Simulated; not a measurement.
# LuBi (NiAs type): a single-point run

Wanted: a converged single-point run for LuBi (NiAs type), and a check of what comes out. The structure is shown as the input types it.

Method: DFT PBE, scalar-relativistic, plane waves, PAW.

1 further run of the same task is left out (it didn't finish). Runs told in other sessions of the task aren't counted.

**1. The system as given**

The structure is hexagonal, space group P6_3/mmc (No. 194). The conventional cell has a = 4.412 Å, b = 4.412 Å, c = 7.358 Å, α = 90.00°, β = 90.00°, γ = 120.00°. Around Lu (site symmetry -3m) lie 6 Bi at 3.14 Å. Bi (site symmetry -6m2) has 6 Lu at 3.14 Å in its first shell of neighbours.

Coordinates:

```xyz
4
Lattice="4.4121 0.0000 0.0000 -2.2060 3.8210 0.0000 0.0000 0.0000 7.3585" Properties=species:S:1:pos:R:3 pbc="T T T"
Lu    0.0000    0.0000    0.0000
Lu    0.0000    0.0000    3.6792
Bi    0.0000    2.5473    1.8396
Bi    2.2060    1.2737    5.5189
```

**2. The run**

The input, input.yaml:

```yaml
crystal:
  lattice:
    - [4.412085939184, 0.0, 0.0]
    - [-2.206042969592, 3.820978507014, 0.0]
    - [0.0, 0.0, 7.3584923382]
  atoms:
    - { symbol: Lu, position: [0.0, 0.0, 0.0] }
    - { symbol: Lu, position: [0.0, 0.0, 0.5] }
    - { symbol: Bi, position: [0.3333333333333, 0.6666666666667, 0.25] }
    - { symbol: Bi, position: [0.6666666666667, 0.3333333333333, 0.75] }
basis:
  ecutwfc: 420
  ecutrho_ratio: 4
kpoints:
  mp_grid: { grid: [8, 8, 6] }
hamiltonian:
  xc: pbe
scf:
  occupations: { method: gaussian, width: 0.05 }
  mixing: { algorithm: anderson, beta: 0.005, ndim: 1 }
  max_iter: 50
output:
  forces: true
  stress: true
```

Run with:

```bash
dft run input.yaml --threads 2 --pin off --max-ram 2662MiB --backend cpu --events-out ev --progress --plain --runs-dir out
```

What happens when this is run?

This run ends as converged. That alone doesn't make the input a sound one.

In the input, scf.mixing.algorithm is anderson; scf.mixing.beta is 0.005; scf.mixing.ndim is 1. What could go wrong: mixing too weak. The residual crept for many cycles and then fell at once, which so weak a step can't do by itself: the program changed its mixing. Several mixing settings were changed at once, so this run can't tell how much each is to blame.

The test: delete scf.mixing.algorithm, scf.mixing.beta and scf.mixing.ndim (the default then holds).

Time and hardware: of two timed runs behind this (inputs of 4 atoms), the shorter took 52 s of wall time and the longer 56 s, on 2 threads of Arm Neoverse V2. Of these: PBE single point, 56 s. The hosts were shared, and the program was a development build.
